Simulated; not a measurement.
# A defect in a wire: Mo wire along [111], 4 atoms a period, Co in place of one Mo, part 2 of 5

Wanted: the relaxed defect and the transmission past it, beside the channels of the perfect wire.

DFT PBE, plane waves, PAW; relaxation of a wire's period (the session's first sound run).

So far. Step 2 (The relaxed wire): The cell's length comes to 2.725 Å with spin left out.

## Step 3: The wire at its relaxed period

This step: DFT PBE, plane waves, PAW; channels and complex bands of a perfect wire.

At the relaxed period the Bloch states of the perfect wire are found at each energy: those that move forward count the open channels, and those that decay describe how a disturbance dies away inside the wire itself. An energy step of 0.035 eV is under the 0.039 eV that the program asks for its thermal average at 300 K.

Contents of input.yaml:

```yaml
crystal:
  lattice:
    - [11.269, 0.0, 0.0]
    - [0.0, 9.38, 0.0]
    - [0.0, 0.0, 2.7254337707]
  atoms:
    - { symbol: Mo, position: [0.326138267, 0.500006887, 0.0] }
    - { symbol: Mo, position: [0.499996222, 0.374747845, 0.284461863] }
    - { symbol: Mo, position: [0.499996222, 0.625265929, 0.715538137] }
    - { symbol: Mo, position: [0.673854177, 0.500006887, 0.0] }
kpoints:
  mp_grid: { grid: [1, 1, 30] }
scf:
  occupations: { method: fermi_dirac, width: 0.05 }
hamiltonian:
  xc: pbe
output:
  transmission:
    e_range: [-1.26, 1.26]
    de: 0.035
    kmesh: [1, 1]
    reduced_basis: true
    leads: [[0, 0]]
basis:
  ecutwfc: "350 eV"
```

Run with:

```
dft run input.yaml --threads 4 --pin off --max-ram 16384MiB --backend cpu --events-out ev --progress --plain --runs-dir out
```

Numbers of over 12 decimals in the logs are rounded to 6 here.

The program printed:

```text
Warning: basis.ecutwfc = 350 eV is below the records' recommended 420 eV, and the density's cutoff is lower with it unless basis.ecutrho_ratio is high enough to keep the records' density cutoff: compare with a run at a higher cutoff
[...]
Crystal: 4 atoms, lattice volume = 288.087 Å³
Basis set: ecut = 350 eV, 4263 PW (Γ)
Bands: 34, of which v1, the nominal top of the filled ones, is band 28 counted from 1 (27 counted from 0)
Symmetry: 4 space group operations
[...]
k-points: 16 of 30
[...]
SCF iter   1: F=—  HF=-19815.655014 eV  |F-HF|=—  |Δ(HF+E_count)|=         —  Δρ=1.01e-2  dr2=8.05e-1  ethr=1.77e-3  ⟨swp⟩=8.0  Hψ=2501  notcnv=0
[...]
SCF iter  10: F=-19815.603570 eV  HF=-19815.603570 eV  |F-HF|=2.32e-9  |Δ(HF+E_count)|=   6.24e-8  Δρ=1.23e-6  dr2=5.12e-9  ethr=1.79e-10  ⟨swp⟩=3.9  Hψ=1335  notcnv=0
SCF 1 converged in 10 iterations: F = -19815.603570 eV  dr2 = 5.12e-9
[...]
transmission: 4 of 24 steps passed
transmission: 8 of 24 steps passed
[...]
transmission: 24 of 24 steps passed
SCF converged after 10 iterations
Free energy (F): -19815.603570 eV
[...]
Internal energy: -19815.558481 eV  (E = F + TS)
E sigma→0 (E₀):  -19815.581026 eV
Entropy (-TS):   -0.045089 eV (-11.272 meV/atom)
Fermi energy:    1.671070 eV
[...]
--- Band table (eV; the first three rows and the last of 16) ---
  k-point 0: bands = [... 24 lower, 0.0708, 0.5089, 1.0648, 1.5719, 1.6017, 2.5524, 2.5775, 2.5853, ... 2 higher]
  k-point 1: bands = [... 24 lower, 0.0719, 0.5117, 1.0170, 1.5058, 1.6248, 2.4950, 2.5906, 2.6100, ... 2 higher]
  k-point 2: bands = [... 24 lower, 0.1017, 0.5159, 0.9052, 1.3379, 1.6755, 2.3881, 2.5753, 2.5932, ... 2 higher]
  k-point 15: bands = [... 24 lower, 1.0535, 1.1843, 1.6302, 2.4190, 2.7232, 2.7819, 3.1111, 3.4683, ... 2 higher]
--- Transmission ---
  basis      : 779 plane waves across, 4 finite elements along
  points     : 1, standing for a mesh of 1 x 1
  filling    : by the input's occupations and mesh, since the crystals that have channels conduct as metals do. If one of these is a semiconductor, that mesh has misplaced its level
  energies   : 73 from -1.260000 to 1.260000 eV about the Fermi level, 0.035000 eV apart; the leads are filled to 0.000000 eV, and channels, transmission and decay are at 0.000000 eV
  crystal 0  : Mo4, at the sites [0, 0], period 2.7254 Å: whole cells are its period
    offset         : up to 0.0000 Å between an atom of the period and one for which it stands
    filled         : 2.1 meV under the level at which it is neutral
    channels       : 4.000000e0 a spin
    conductance    : 3.0275e14 S/m² at 300 K; may be off by some 0.1 % by where its bands' edges are placed, 0.2 % from the distance to neutral
```

Run time: 2.1 min. Hardware: 4 threads of Arm Neoverse V1, shared host; peak memory 1.4 GiB; 7.4 min of CPU time.

In the SCF lines HF is the Harris–Foulkes energy and dr2 the Hartree energy of the density residual, in eV; the loop may stop once dr2 is under the threshold and the program's other checks hold. Hψ counts applications of the Hamiltonian.

This step gave:

| Property | Result |
| --- | --- |
| energy at zero smearing | -19815.5810 eV |
| channels at the energy nearest the Fermi level, one spin | 4 |
| conductance of the lead as this run defines it | 4.130 G₀ |
| band gap | 0 eV |

Open channels of the lead, one spin against energy, zero at the Fermi level:

energy (eV), open channels of the lead, one spin and a bar from the least value:
```
    -1.26       3.00 #####
    -1.19       5.00 ###############
    -1.08       2.00 
    -1.01       4.00 ##########
    -0.91       6.00 ####################
    -0.84       6.00 ####################
    -0.73       6.00 ####################
    -0.67       6.00 ####################
    -0.56       6.00 ####################
    -0.49       4.00 ##########
    -0.39       5.00 ###############
    -0.32       5.00 ###############
    -0.21       5.00 ###############
    -0.14       5.00 ###############
    -0.04       4.00 ##########
     0.00       4.00 ##########
     0.04       4.00 ##########
     0.14       4.00 ##########
     0.21       4.00 ##########
     0.32       6.00 ####################
     0.39       6.00 ####################
     0.49       6.00 ####################
     0.56       8.00 ##############################
     0.67       8.00 ##############################
     0.73       8.00 ##############################
     0.84       7.00 #########################
     0.91       7.00 #########################
     1.01       6.00 ####################
     1.08       5.00 ###############
     1.19       7.00 #########################
     1.26       5.00 ###############
```

The slowest values at each energy, most degenerate partners merged, listed up to 1.5 1/Å. Im kz of the slowest decaying states against energy, zero at the Fermi level:

```
energy (eV)  decay 1 (Å⁻¹)  decay 2 (Å⁻¹)  decay 3 (Å⁻¹)  decay 4 (Å⁻¹)
     -1.190          0.144          0.177          0.188          0.357
     -1.015         0.0940          0.186          0.215          0.322
     -0.805          0.192          0.241          0.269          0.367
     -0.595         0.0364          0.135          0.197          0.309
     -0.385          0.132          0.188          0.225          0.292
     -0.210          0.134          0.170          0.246          0.357
      0.000         0.0735         0.0891          0.127          0.158
      0.210         0.0603          0.128          0.146          0.175
      0.385          0.107          0.170          0.221          0.277
      0.595          0.181          0.239          0.259          0.305
      0.805          0.144          0.163          0.175          0.233
      1.015         0.0609          0.164          0.213          0.272
      1.190         0.0187          0.216          0.217          0.278
```

By hand: the program gives 3.0275 × 10^14 S/m² over the cell's cross-section of 105.70 Å² = 1.057 × 10^-18 m², so one cell conducts 3.200 × 10^-4 S. Divided by G0 = 2e²/h = 7.748 × 10^-5 S this is 4.13 G0, a resistance of 3.12 kΩ.

At the computed energy nearest the Fermi level there are 4 channels a spin, and the thermal average gives 4.13 G₀.

(Continued in part 3 of 5.)

[Logs are printed without paths, hosts, clocks, repeated set-up lines and the standing remarks that a program may print on its own settings, such as how far it seeks lower states.]

[Hosts, paths, dates, database ids (printed as entryN), source tags and the programs' standing remarks are cut or masked in the printed files.]
